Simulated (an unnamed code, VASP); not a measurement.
# Ga12N11 (V_N) in two plane-wave programs, part 2 of 2

One calculation is typed for both programs; each brings its own data sets. How far apart do they land? The cell is taken from a series of runs on this material, whose earlier steps may have relaxed, scaled, displaced or heated it; both programs get it as it stands.

VASP 6.6.1 and the unnamed code.

So far: Set-up; the unnamed code: single point, r2SCAN.

### Step 3. VASP: single point, r2SCAN

Level of this step: r2SCAN, spin-polarised from a ferromagnetic start; plane waves and PAW (Ga_d, N) (VASP).

The same cell, functional and mesh now go to VASP, with its own data sets.

Lines of VASP's logs that name or quote its potential files are left out.

Contents of INCAR:

```
SYSTEM = Ga12N11
PREC = Accurate
ENCUT = 580
EDIFF = 1E-06
NELM = 200
ISMEAR = 0
SIGMA = 0.01
LREAL = .FALSE.
ALGO = Normal
METAGGA = R2SCAN
LASPH = .TRUE.
NELECT = 212
NBANDS = 143
ISPIN = 2
MAGMOM = 0 0 0 0 0.05 -0 0 0.06 -0 0.01 0.08 0.07 0.01 0.01 0.01 0.04 0.1 0.04 0.04 0.1 0.04 0.09 0.09
LORBIT = 11
LWAVE = .FALSE.
LCHARG = .FALSE.
ISIF = 2
ISYM = 0
NUPDOWN = 2
GGA_COMPAT = .FALSE.
LMIXTAU = .TRUE.
KPAR = 4
```

Contents of POSCAR:

```
Ga12N11
1.0
    0.0000000000      4.4981938865      4.4981938865
    4.4981938865      0.0000000000      4.4981938865
    6.7472908298      6.7472908298      0.0000000000
Ga N
12 11
Direct
    0.9974526748      0.9995033124      0.0017515444
    0.9969735155      0.9991214711      0.3345003454
    0.0005622659      0.0016242116      0.6663298216
    0.9994715842      0.5011814369      0.9994209111
    0.9706624068      0.5069918337      0.3420725418
    0.0023614076      0.5028235698      0.6657312808
    0.4994473104      0.0010038900      0.9994657205
    0.5051536448      0.9735238438      0.3411565049
    0.5011803539      0.0039686531      0.6655916731
    0.4957167267      0.4981420083      0.0032951386
    0.5073756313      0.5093827833      0.3326114436
    0.5149020610      0.5148580394      0.6511929068
    0.1239720717      0.1257159715      0.0832082108
    0.1231197169      0.1250362968      0.4168820722
    0.1246181256      0.1262488255      0.7512249813
    0.1210207354      0.6248884273      0.0855534836
    0.1231500164      0.6247937337      0.4163375219
    0.1292015237      0.6262751934      0.7492786288
    0.6228626603      0.1237699053      0.0849609823
    0.6227323954      0.1251563629      0.4162602729
    0.6251804090      0.1295426767      0.7495753149
    0.6246487062      0.6262329992      0.0786671837
    0.6267540152      0.6285240464      0.7547849773
```

Contents of KPOINTS:

```
Points of the shifted mesh
8
Reciprocal
 0.2500000000  0.2500000000  0.2500000000 1
 0.2500000000  0.2500000000  0.7500000000 1
 0.2500000000  0.7500000000  0.2500000000 1
 0.2500000000  0.7500000000  0.7500000000 1
 0.7500000000  0.2500000000  0.2500000000 1
 0.7500000000  0.2500000000  0.7500000000 1
 0.7500000000  0.7500000000  0.2500000000 1
 0.7500000000  0.7500000000  0.7500000000 1
```

PAW data sets: Ga_d and N (PBE family, release 64).

Started as:

```bash
$ mpirun -np 4 vasp_std
```

Numbers of over 12 decimals in the logs are rounded to 6 here.

The log of the run:

```text
[banner, memory and clock lines left out]
running    4 mpi-ranks, on    1 nodes
 distrk:  each k-point on    1 cores,    4 groups
 distr:  one band on    1 cores,    1 groups

 POSCAR found type information on POSCAR GaN
 POSCAR found :  2 types and      23 ions
|                                                                             |
|               ----> ADVICE to this user running VASP <----                  |
|                                                                             |
|     You have a (more or less) 'large supercell' and for larger cells it     |
|     might be more efficient to use real-space projection operators.         |
|     Therefore, try LREAL= Auto in the INCAR file.                           |
|     Mind: For very accurate calculation, you might also keep the            |
|     reciprocal projection scheme (i.e. LREAL=.FALSE.).                      |
|                                                                             |

|                                                                             |
|               ----> ADVICE to this user running VASP <----                  |
|                                                                             |
|     You enforced a specific xc type in the INCAR file but a different       |
|     [... a line on the potential file left out ...]
|     I HOPE YOU KNOW WHAT YOU ARE DOING!                                     |
|                                                                             |

 LDA part: xc-table for (None), standard interpolation
 POSCAR, INCAR and KPOINTS ok, starting setup
 FFT: planning ... GRIDC
 FFT: planning ... GRID_SOFT
 FFT: planning ... GRID
 WAVECAR not read
 entering main loop
       N       E                     dE             d eps       ncg     rms          rms(c)
DAV:   1     0.321845240778E+04    0.32185E+04   -0.85476E+04  5168   0.303E+03
DAV:   2     0.591868948237E+03   -0.26266E+04   -0.23923E+04  4576   0.858E+02
DAV:   3    -0.190862243220E+03   -0.78273E+03   -0.72601E+03  5584   0.292E+02
DAV:   4    -0.290299981140E+03   -0.99438E+02   -0.96414E+02  5264   0.105E+02
DAV:   5    -0.298497185159E+03   -0.81972E+01   -0.81087E+01  6800   0.312E+01BRMIX: very serious problems
 the old and the new charge density differ
 old charge density:   211.00000 new  212.00000
BRMIX: very serious problems
 the old and the new charge density differ
 old charge density:   211.00000 new  212.00000
BRMIX: very serious problems
 the old and the new charge density differ
 old charge density:   211.00000 new  212.00000
BRMIX: very serious problems
 the old and the new charge density differ
 old charge density:   211.00000 new  212.00000
    0.245E+01
DAV:   6    -0.256231843333E+03    0.42265E+02   -0.50726E+01  7344   0.506E+01    0.741E+00
DAV:   7    -0.240801544879E+03    0.15430E+02   -0.13844E+01  5264   0.167E+01    0.566E+00
DAV:   8    -0.251671204405E+03   -0.10870E+02   -0.45452E+00  5224   0.234E+01    0.280E+00
DAV:   9    -0.240151629987E+03    0.11520E+02   -0.18773E+00  5152   0.965E+00    0.105E+00
DAV:  10    -0.241710356022E+03   -0.15587E+01   -0.70508E-01  4880   0.627E+00    0.463E-01
DAV:  11    -0.241900885501E+03   -0.19053E+00   -0.24930E-01  5600   0.238E+00    0.309E-01
DAV:  12    -0.241940858547E+03   -0.39973E-01   -0.22653E-02  6040   0.108E+00    0.239E-01
DAV:  13    -0.241962803636E+03   -0.21945E-01   -0.87981E-03  6720   0.131E+00    0.137E-01
DAV:  14    -0.241965797030E+03   -0.29934E-02   -0.46705E-03  6600   0.945E-01    0.742E-02
DAV:  15    -0.241966073568E+03   -0.27654E-03   -0.63116E-03  5184   0.643E-01    0.404E-02
DAV:  16    -0.241966476778E+03   -0.40321E-03   -0.13394E-03  5896   0.239E-01    0.238E-02
DAV:  17    -0.241966492528E+03   -0.15750E-04   -0.11872E-04  6352   0.207E-01    0.142E-02
DAV:  18    -0.241966460863E+03    0.31665E-04   -0.12483E-04  6936   0.866E-02    0.117E-02
DAV:  19    -0.241966469112E+03   -0.82489E-05   -0.98655E-05  5168   0.866E-02    0.100E-02
DAV:  20    -0.241966489397E+03   -0.20286E-04   -0.18034E-05  5200   0.683E-02    0.406E-03
DAV:  21    -0.241966504563E+03   -0.15166E-04   -0.17920E-05  5024   0.250E-02    0.291E-03
DAV:  22    -0.241966503499E+03    0.10648E-05   -0.29323E-06  4008   0.812E-03    0.315E-03
DAV:  23    -0.241966503133E+03    0.36540E-06   -0.40893E-07  2816   0.498E-03
   1 F= -.24196650E+03 E0= -.24196650E+03  d E =-.189902E-17  mag=     2.0000
```

OUTCAR, selected parts (step 3):

```text
NELECT = 212

 ion  position               nearest neighbor table
   1  0.997  1.000  0.002-  19 1.95  16 1.95  13 1.95  15 1.95
   2  0.997  0.999  0.335-  20 1.94  17 1.94  14 1.95  13 1.96
   3  0.001  0.002  0.666-  14 1.94  18 1.95  21 1.95  15 1.95
   4  0.999  0.501  0.999-  16 1.95  22 1.95  18 1.95  13 1.95
   5  0.971  0.507  0.342-  17 1.99  14 1.99  16 2.00
   6  0.002  0.503  0.666-  17 1.94  18 1.95  23 1.95  15 1.96
   7  0.499  0.001  0.999-  19 1.94  22 1.95  21 1.95  13 1.95
   8  0.505  0.974  0.341-  20 1.99  14 1.99  19 2.00
   9  0.501  0.004  0.666-  20 1.94  21 1.95  23 1.95  15 1.96
  10  0.496  0.498  0.003-  22 1.92  23 1.94  19 1.94  16 1.95
  11  0.507  0.509  0.333-  22 1.98  17 2.00  20 2.00
  12  0.515  0.515  0.651-  23 1.98  21 2.00  18 2.01
  13  0.124  0.126  0.083-   1 1.95   4 1.95   7 1.95   2 1.96
  14  0.123  0.125  0.417-   3 1.94   2 1.95   5 1.99   8 1.99
  15  0.125  0.126  0.751-   1 1.95   3 1.95   9 1.96   6 1.96
  16  0.121  0.625  0.086-   4 1.95   1 1.95  10 1.95   5 2.00
  17  0.123  0.625  0.416-   6 1.94   2 1.94   5 1.99  11 2.00
  18  0.129  0.626  0.749-   4 1.95   3 1.95   6 1.95  12 2.01
  19  0.623  0.124  0.085-  10 1.94   7 1.94   1 1.95   8 2.00
  20  0.623  0.125  0.416-   9 1.94   2 1.94   8 1.99  11 2.00
  21  0.625  0.130  0.750-   7 1.95   3 1.95   9 1.95  12 2.00
  22  0.625  0.626  0.079-  10 1.92   7 1.95   4 1.95  11 1.98
  23  0.627  0.629  0.755-  10 1.94   9 1.95   6 1.95  12 1.98

   k-points           NKPTS =      8   k-points in BZ     NKDIM =      8   number of bands    NBANDS=    143

   dimension x,y,z NGX =    50 NGY =   50 NGZ =   80
   dimension x,y,z NGXF=   100 NGYF=  100 NGZF=  160

   ENCUT  =  580.0 eV  42.63 Ry    6.53 a.u.  12.49 12.49 18.74*2*pi/ulx,y,z

 k-points in reciprocal lattice and weights: Points of the shifted mesh
   0.25000000  0.25000000  0.25000000       0.125
   0.25000000  0.25000000  0.75000000       0.125
   0.25000000  0.75000000  0.25000000       0.125
   0.25000000  0.75000000  0.75000000       0.125
   0.75000000  0.25000000  0.25000000       0.125
   0.75000000  0.25000000  0.75000000       0.125
   0.75000000  0.75000000  0.25000000       0.125
   0.75000000  0.75000000  0.75000000       0.125

 average (electrostatic) potential at core
       1 -68.6650       2 -68.5282       3 -68.5944       4 -68.6297       5 -68.5344
       6 -68.5724       7 -68.6262       8 -68.5262       9 -68.5694      10 -68.5254
      11 -68.3065      12 -68.4106      13 -65.2486      14 -65.2503      15 -65.2215
      16 -65.2184      17 -65.0546      18 -65.1623      19 -65.2161      20 -65.0515
      21 -65.1569      22 -65.0954      23 -65.0476

 E-fermi :   4.7130

 spin component 1
 k-point     1 :       0.2500    0.2500    0.2500
  band No.  band energies     occupation
    ...
    103       3.9582      1.00000
    104       4.3585      1.00000
    105       4.4115      1.00000
    106       7.3972      1.00000
    107       7.5929      1.00000
    108       8.2427      0.00000
    109       8.6971      0.00000
    110       9.1983      0.00000
    111      10.1596      0.00000
    112      10.3538      0.00000
    ...

 k-point     2 :       0.2500    0.2500    0.7500
  band No.  band energies     occupation
    ...
    103       4.0432      1.00000
    104       4.0449      1.00000
    105       4.4390      1.00000
    106       7.0232      1.00000
    107       7.5330      1.00000
    108       8.3934      0.00000
    109       9.2045      0.00000
    110       9.2983      0.00000
    111       9.7577      0.00000
    112       9.8465      0.00000
    ...

 k-point     3 :       0.2500    0.7500    0.2500
  band No.  band energies     occupation
    ...
    103       3.8429      1.00000
    104       4.0696      1.00000
    105       4.3105      1.00000
    106       6.7057      1.00000
    107       7.2289      1.00000
    108       7.8677      0.00000
    109       9.8425      0.00000
    110      10.1371      0.00000
    111      10.5896      0.00000
    112      10.7138      0.00000
    ...

 k-point     4 :       0.2500    0.7500    0.7500
  band No.  band energies     occupation
    ...
    103       3.8427      1.00000
    104       4.0712      1.00000
    105       4.3129      1.00000
    106       6.7130      1.00000
    107       7.2206      1.00000
    108       7.8656      0.00000
    109       9.8446      0.00000
    110      10.1318      0.00000
    111      10.5904      0.00000
    112      10.7179      0.00000
    ...

 k-point     5 :       0.7500    0.2500    0.2500
  band No.  band energies     occupation
    ...
    103       3.8427      1.00000
    104       4.0712      1.00000
    105       4.3129      1.00000
    106       6.7130      1.00000
    107       7.2206      1.00000
    108       7.8656      0.00000
    109       9.8446      0.00000
    110      10.1318      0.00000
    111      10.5904      0.00000
    112      10.7179      0.00000
    ...

 k-point     6 :       0.7500    0.2500    0.7500
  band No.  band energies     occupation
    ...
    103       3.8429      1.00000
    104       4.0696      1.00000
    105       4.3105      1.00000
    106       6.7057      1.00000
    107       7.2289      1.00000
    108       7.8677      0.00000
    109       9.8425      0.00000
    110      10.1371      0.00000
    111      10.5896      0.00000
    112      10.7138      0.00000
    ...

  Total       11.8855533     11.9844832     10.0962952      2.4974464      0.2492121      0.5105187
  in kB       69.7419714     70.3224716     59.2429745     14.6544993      1.4623253      2.9956184
  external PRESSURE =      66.4358059 kB  Pullay stress =       0.0000000 kB

  energy-cutoff  :      580.00
  volume of cell :      273.05
      direct lattice vectors                 reciprocal lattice vectors
     0.000000000  4.498193887  4.498193887    -0.111155724  0.111155724  0.111155724
     4.498193887  0.000000000  4.498193887     0.111155724 -0.111155724  0.111155724
     6.747290830  6.747290830  0.000000000     0.074103816  0.074103816 -0.074103816

 POSITION                                       TOTAL-FORCE (eV/Angst)
 -----------------------------------------------------------------------------------
      4.50778      4.49855      8.98270         0.005017      0.005844      0.008039
      6.75121      6.74155      8.97882         0.003911      0.008914      0.017227
      4.50323      4.49845      0.00984        -0.008120     -0.002456      0.004924
      8.99779     11.23920      6.75023        -0.001694      0.004339      0.006259
      4.58861      6.67429      6.64678         0.031371     -0.052781     -0.050708
      6.75368      4.50250      2.27242        -0.002355      0.000077     -0.008478
      6.74820      8.99030      2.25113        -0.002141      0.009378      0.003735
      6.68098      4.57416      6.65138        -0.033353      0.042355     -0.050875
      4.50879      6.74535      2.27226        -0.004569      0.007805     -0.008841
      2.26297      2.25206      4.47057         0.010995     -0.011148     -0.003307
      4.53553      4.52650      4.57358         0.042172      0.034668      0.025185
      6.70972      6.70992      4.63206        -0.029623     -0.041210      0.037820
      1.12692      1.11908      1.12315        -0.000382     -0.001608      0.001159
      3.37526      3.36664      1.11625        -0.006644     -0.000507      0.018854
      5.63663      5.62929      1.12845         0.000631      0.003322     -0.001477
      3.38812      1.12163      3.35524         0.001423      0.006802     -0.000697
      5.61959      3.36310      3.36440        -0.016048     -0.000556      0.001508
      7.87271      5.63677      3.39828        -0.006903      0.014182      0.004343
      1.13000      3.37501      3.35850         0.007530      0.005396     -0.007588
      3.37161      5.60980      3.36415        -0.001858     -0.024585     -0.001864
      5.64031      7.86979      3.39489         0.011432     -0.010566      0.011281
      3.34771      3.34058      5.62671         0.005266      0.003304     -0.002084
      7.91998      7.91201      5.64648        -0.006059     -0.000970     -0.004414
 -----------------------------------------------------------------------------------
    total drift:                               -0.004463      0.021778      0.044290

  FREE ENERGIE OF THE ION-ELECTRON SYSTEM (eV)
  ---------------------------------------------------
  free  energy   TOTEN  =      -241.9665031332 eV

  energy  without entropy=     -241.9665031332  energy(sigma->0) =     -241.96650313

 total charge
# of ion       s       p       d       tot
------------------------------------------
    1        0.766   0.898  10.196  11.860
    2        0.765   0.894  10.196  11.856
    3        0.765   0.896  10.196  11.857
    4        0.767   0.894  10.195  11.856
    5        0.807   0.781  10.107  11.694
    6        0.765   0.892  10.193  11.850
    7        0.767   0.895  10.196  11.858
    8        0.808   0.782  10.106  11.696
    9        0.765   0.892  10.194  11.851
   10        0.773   0.908  10.203  11.884
   11        0.837   0.790  10.098  11.725
   12        0.830   0.784  10.099  11.712
   13        1.232   2.554   0.000   3.786
   14        1.250   2.506   0.000   3.755
   15        1.232   2.550   0.000   3.783
   16        1.239   2.534   0.000   3.774
   17        1.247   2.517   0.000   3.764
   18        1.240   2.529   0.000   3.770
   19        1.239   2.535   0.000   3.775
   20        1.247   2.517   0.000   3.764
   21        1.240   2.531   0.000   3.771
   22        1.241   2.546   0.000   3.787
   23        1.241   2.540   0.000   3.781
--------------------------------------------------
tot         23.065  38.164 121.979 183.208

 magnetization (x)
# of ion       s       p       d       tot
------------------------------------------
    1        0.000   0.000   0.001   0.001
    2       -0.000  -0.002   0.002   0.000
    3       -0.000  -0.000   0.001   0.000
    4        0.002   0.001   0.002   0.005
    5        0.065   0.071   0.019   0.155
    6       -0.001  -0.002   0.001  -0.003
    7        0.002   0.001   0.002   0.005
    8        0.068   0.073   0.019   0.160
    9       -0.001  -0.002   0.001  -0.003
   10        0.012   0.016   0.006   0.034
   11        0.109   0.104   0.013   0.226
   12        0.096   0.085   0.014   0.194
   13        0.001   0.008   0.000   0.009
   14        0.015  -0.007   0.000   0.008
   15        0.001   0.007   0.000   0.009
   16        0.010   0.025   0.000   0.035
   17        0.021   0.071   0.000   0.092
   18        0.010   0.027   0.000   0.037
   19        0.010   0.027   0.000   0.037
   20        0.022   0.072   0.000   0.093
   21        0.010   0.028   0.000   0.039
   22        0.015   0.067   0.000   0.082
   23        0.015   0.069   0.000   0.084
--------------------------------------------------
tot          0.480   0.740   0.080   1.300

[... 6 further parts left out ...]
```

The cell is charged against a uniform background.

The run ends at a pressure of 6.64 GPa, with forces up to 0.080 eV/Å.

### Step 4. Differences

Known differences besides the potentials themselves: VASP starts from the moments at which the unnamed code ended; VASP keeps PBE cores, the unnamed code makes them for the functional; fixed occupations in the unnamed code, narrow Gaussian smearing in VASP; the cutoff is 500 eV in the unnamed code and 580 eV in VASP; site moments are counted in spheres of each program's own size. Total energies have different zeros and are not compared.

Compared:

| quantity | unnamed code | VASP | difference |
| --- | --- | --- | --- |
| total moment, fixed by the input (μB) | 2.00 | 2.00 | 0.00 |
| moment on Ga11 (μB) | 0.08 | 0.23 | -0.15 |
| moment on Ga12 (μB) | 0.07 | 0.19 | -0.12 |
| moment on Ga8 (μB) | 0.06 | 0.16 | -0.10 |
| moment on Ga5 (μB) | 0.06 | 0.15 | -0.10 |
| moment on N20 (μB) | 0.10 | 0.09 | +0.01 |
| moment on N17 (μB) | 0.10 | 0.09 | +0.01 |
| moment on N23 (μB) | 0.09 | 0.08 | 0.00 |
| moment on N22 (μB) | 0.09 | 0.08 | 0.00 |

The largest component of a force difference here is 47 meV/Å. The cell carries a charge of -1 e against a uniform background, so its pressure also hangs on how the neutralising background is counted, and in a defect's cell a gap may be the spacing between its levels. The two runs ended with unlike total or site moments, perhaps in different magnetic states; the other differences may follow from that, so they don't measure the programs' precision.

### Step 5. Summary of results

| Property | Result |
| --- | --- |
| difference in moment on Ga11 (single point, r2SCAN) | -0.15 μB |
| r.m.s. force difference (single point, r2SCAN) | 18 meV/Å |

The r.m.s. force difference is 18 meV/Å (single point, r2SCAN), beyond the 12 meV/Å picked in this series as the mark of a large difference. The runs of the single point, r2SCAN pair ended with unlike moments, so it says little about numerical agreement. By the marks of this series, far apart in the single point, r2SCAN pair: the r.m.s. force difference, 18 meV/Å. What causes the difference of the single point, r2SCAN pair stays open here. VASP runs on this material, other cells and data sets included, that failed, so that no pair exists: relaxation of the atoms, r2SCAN (timeout). How closely two codes agree says nothing of how well the functional describes the real material.

[Lines on the potential files, build, host, timing and source positions are cut from VASP's logs without a mark.]

[Logs are printed without paths, hosts, clocks, repeated set-up lines and the standing remarks that a program may print on its own settings, such as how far it seeks lower states.]

[Hosts, paths, dates, database ids (printed as entryN), source tags and the programs' standing remarks are cut or masked in the printed files.]

[VASP runs that did not converge can be left out without a line of their own.]
